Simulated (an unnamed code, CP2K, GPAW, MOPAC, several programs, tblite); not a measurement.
# Many methods on one cell: Cs2AgInCl6 (elpasolite)

Cs2AgInCl6, elpasolite, relaxed with r2SCAN in the unnamed code, was computed with several methods. It is cubic, Fm-3m (No. 225); a = 10.518 Å in the conventional setting, 29.09 Å³ an atom. Cs has 12 Cl at 3.72 Å; Ag has 6 Cl at 2.72 Å; In has 6 Cl at 2.54 Å; Cl has 1 In at 2.54 Å and 1 Ag at 2.72 Å and 4 Cs at 3.72 Å. (Calculated; spin-unpolarised; the phase may be known or hypothetical.)

```cif
data_structure
_symmetry_space_group_name_H-M 'Fm-3m'
_symmetry_Int_Tables_number 225
_cell_length_a 10.5177
_cell_length_b 10.5177
_cell_length_c 10.5177
_cell_angle_alpha 90.000
_cell_angle_beta 90.000
_cell_angle_gamma 90.000
_cell_volume 1163.50
loop_
_atom_site_label
_atom_site_type_symbol
_atom_site_symmetry_multiplicity
_atom_site_Wyckoff_symbol
_atom_site_fract_x
_atom_site_fract_y
_atom_site_fract_z
_atom_site_occupancy
Cs1 Cs 8 c 0.25000 0.75000 0.75000 1
Ag1 Ag 4 a 0.00000 0.00000 0.00000 1
In1 In 4 b 0.50000 0.00000 0.00000 1
Cl1 Cl 24 e 0.74134 0.00000 0.00000 1
```

Gaps and times are for a single point on this cell; volume and bulk modulus come from each method's own relaxation or energy curve at fixed shape, which is too stiff where a cell has free coordinates or axes. Times are rough, from shared hosts (Arm Neoverse V2), and each method has its own mesh and cell size. A dagger marks a closed or tiny gap in a crystal that DFT finds insulating: a failure of the method or a wrong SCF state. A double dagger marks a value from a curve with shape and coordinates held. PM6 (MOPAC), PM7 (MOPAC), GFN2-xTB (tblite) treat a cluster of cells at its zone centre, which samples few k points: where these miss a band edge, the gap comes out too large for that reason alone. Gaps from k meshes are read at a limited set of points (mesh, symmetry points, PBE's band edges), so each method's own least gap may be somewhat smaller. xTB and the PM methods were fitted mostly to molecules, and can miss a solid's gap by electronvolts. Minimal bases can be far off for gaps. GLLB-SC's gap includes the derivative discontinuity. d marks a direct gap, i an indirect one (no mark: not told apart), a dash a value that wasn't computed or didn't pass its checks.

```csv
method,kind,gap (eV),own volume (Å³/atom),bulk modulus (GPa),atoms computed,processor time
PM7 (MOPAC),semi-empirical,6.11,–,–,40,
GFN2-xTB (tblite),tight binding,0.15†,–,–,40,
light PBE (260 eV and a coarse mesh),light plane-wave,1.07 d,–,–,10,3.4 s
PM6 (MOPAC),semi-empirical,2.34,–,–,40,
PBE,semilocal,1.05 d,30.31,29‡,10,12 s
PBE/SZV (CP2K),small basis,0.74 d,–,–,10,
r2SCAN,semilocal,1.61 d,29.09,36‡,10,27 s
PBE/DZVP (CP2K),small basis,1.02 d,30.42‡,30‡,10,
GLLB-SC (GPAW),model potential,2.53,–,–,10,
```

Against r2SCAN (1.61 eV) and with closed or daggered gaps left aside, the nearest gap at the points sampled is that of light PBE (260 eV and a coarse mesh) (-0.54 eV) and the farthest that of PM7 (MOPAC) (+4.50 eV). r2SCAN is only a yardstick of convenience: semilocal gaps usually lie below measured ones, which GLLB-SC and hybrids aim to mend.

Volumes against r2SCAN's: PBE +4.2 %.

Runs without a result: GFN1-xTB (tblite) (single point).

Spin-orbit coupling is left out, which matters wherever the heavy atoms make up the band edges.
